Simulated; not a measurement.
Level of theory: DFT PBE, scalar-relativistic, plane waves, PAW. Cutoff 420 eV, Γ-centred meshes of about 0.25 Å⁻¹ or finer for metals and 0.3 Å⁻¹ for insulators (2π included), Gaussian smearing. No spin polarisation.

Temperature and zero-point effects are left out.

Compare these two cells of La₃YO₂, each relaxed at this level.

A.

```yaml
crystal:
  lattice:
    - [4.94490, 0.00000, 0.00000]
    - [0.00000, 4.94490, 0.00000]
    - [0.00000, 0.00000, 5.48519]
  atoms:
    - { symbol: La, position: [0.50000, 0.00000, 0.00000] }
    - { symbol: La, position: [0.00000, 0.50000, 0.00000] }
    - { symbol: La, position: [0.50000, 0.50000, 0.50000] }
    - { symbol: Y, position: [0.00000, 0.00000, 0.50000] }
    - { symbol: O, position: [0.50000, 0.00000, 0.50000] }
    - { symbol: O, position: [0.00000, 0.50000, 0.50000] }
```

B.

```yaml
crystal:
  lattice:
    - [3.70835, 0.00000, 0.00000]
    - [-1.85417, 3.21152, 0.00000]
    - [0.00000, 0.00000, 12.19459]
  atoms:
    - { symbol: La, position: [0.66667, 0.33333, 0.74141] }
    - { symbol: La, position: [0.33333, 0.66667, 0.25859] }
    - { symbol: La, position: [0.00000, 0.00000, 0.50000] }
    - { symbol: Y, position: [0.00000, 0.00000, 0.00000] }
    - { symbol: O, position: [0.66667, 0.33333, 0.38521] }
    - { symbol: O, position: [0.33333, 0.66667, 0.61479] }
```

**Question.** Which form is favoured at zero pressure, and by what margin per atom?

**Answer.** A is lower, by 52 meV/atom. A has space group P4/mmm (No. 123), 22.4 Å³/atom and no gap on its mesh; B has space group P-3m1 (No. 164), 24.2 Å³/atom and no gap. Counting O atoms around La and Y (those within 1.25 times the shortest such distance or 1.15 times the sum of covalent radii, 1.27 where that leaves under three; a plus sign parts nearer from farther groups; the shortest distance is added where it exceeds 1.18 times the sum of covalent radii; a slash parts the counts of unlike sites), A has La 2/4, Y 4 and B has La 3/6, Y 6+6 from 5.2 Å. The denser one is the lower, and pressure would at first widen the difference. In A, La on a site of symmetry mmm has 2 O at 2.74 Å, 8 La at 3.50–3.69 Å and 4 Y at 3.69 Å; Y is surrounded by 4 O at 2.47 Å and 12 La at 3.50–3.69 Å; around O lie 2 La at 2.47 Å, 2 Y at 2.47 Å and 2 La at 2.74 Å; 1 more site not described. In B, La on a site of symmetry 3m is surrounded by 3 O at 2.64 Å, 9 La at 3.64–3.71 Å and 3 Y at 3.81 Å; around Y lie 6 Y at 3.71 Å and 6 La at 3.81 Å; O is surrounded by 6 La at 2.56–2.64 Å; 1 more site not described. Both come from trial cells of a structure search.

With atoms moved at random, A came back. B had no clear such test and can be a saddle point.

Time and hardware: of two of the runs behind this (PBE cell relaxation; inputs of 6 atoms), the shorter took 30 s of wall time and the longer 34 s, on one thread of AMD EPYC 9R45 (Zen 5). Launch command: `dft run input.yaml --threads 1 --pin off --max-ram 2560MiB --backend cpu --events-out ev --progress --plain --runs-dir out`. The hosts were shared, and the program was a development build.
